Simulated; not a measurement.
Theory: DFT PBE, scalar-relativistic, plane waves, PAW. All cells share a 420 eV cutoff and Γ-centred k meshes spaced about 0.3 Å⁻¹ or finer (0.25 for metals, 2π included). Collinear spin where magnetic atoms keep a moment.

Relaxed structures of Fe3PbO4, with energies over the first row. Coordination counts O atoms around Fe and Pb (those within 1.25 times the shortest such distance or 1.15 times the sum of covalent radii, 1.27 where that leaves under three; a plus sign parts nearer from farther groups; the shortest distance is added where it exceeds 1.18 times the sum of covalent radii; a slash parts the counts of unlike sites).

| # | form | sites | V (Å³/atom) | coordination | ΔE (meV/atom) | moments |
| --- | --- | --- | --- | --- | --- | --- |
| 1 | P4/mmm | Fe 1a, 2h; Pb 1b; O 4i | 12.2 | Fe 4/8 from 2.4 Å, Pb 8 from 2.7 Å | 0 | ferromagnetic moments up to 3.4 μB |
| 2 | P4mm | Fe 1b, 1b, 1a; Pb 1a; O 1a, 1b, 1a, 1b | 12.3 | Fe 5/1+5/6, Pb 4+1 | 68 | ferromagnetic moments up to 3.5 μB |

A further structure, relaxed alike (ferromagnetic moments up to 1.8 μB):

```xyz
8
Lattice="5.0563 0.0000 0.0000 -2.5281 4.3788 0.0000 0.0000 0.0000 5.1107" Properties=species:S:1:pos:R:3 pbc="T T T"
Fe    2.5281    0.0000    2.5553
Fe   -1.2641    2.1894    2.5553
Fe    1.2641    2.1894    2.5553
Pb    0.0000    0.0000    0.0000
O     0.0000    2.9192    3.7486
O     2.5281    1.4596    3.7486
O     2.5281    1.4596    1.3621
O     0.0000    2.9192    1.3621
```

Question: Place it among the others.

Answer: It is the highest, 95 meV/atom above row 1, with space group P6/mmm (No. 191) and 14.1 Å³/atom. Counting O atoms around Fe and Pb, this cell has Fe 4, Pb 12 from 3.2 Å and row 1 has Fe 4/8 from 2.4 Å, Pb 8 from 2.7 Å. Fe has 4 O at 1.89 Å, 4 Fe at 2.53 Å and 4 Pb at 3.59 Å; Pb is surrounded by 12 O at 3.22 Å and 12 Fe at 3.59 Å; around O lie 3 Fe at 1.89 Å, 1 O at 2.39 Å, 1 O at 2.72 Å, 3 O at 2.92 Å and 3 Pb at 3.22 Å.

The k mesh leaves some 4 meV/atom of noise in the energy of each metallic cell. These runs have no spin–orbit coupling, which can matter for Pb. In such compounds of Fe a zero gap at this level may well be an artefact, since no Hubbard U is applied. The magnetic state reached may not be the lowest. Row 1 has imaginary phonons (to 165i cm⁻¹), so it is a saddle point at this level. Other cells relaxed within their symmetry can be saddle points. Some types were kept out of the candidates beforehand, so the set may lack a known form.

Wall-clock times, where recorded: PBE cell relaxation (3 runs, 8 atoms), 2 to 11 min each on one thread; PBE phonon run, 15 min on 3 threads. They ran on Intel Xeon 6975P-C (Granite Rapids). Launch command of the longest: `dft run input.yaml --threads 3 --pin off --max-ram 7680MiB --backend cpu --events-out ev --progress --plain --runs-dir out`. This isn't a like-for-like benchmark. The hosts were shared with other jobs. The program was a development build.
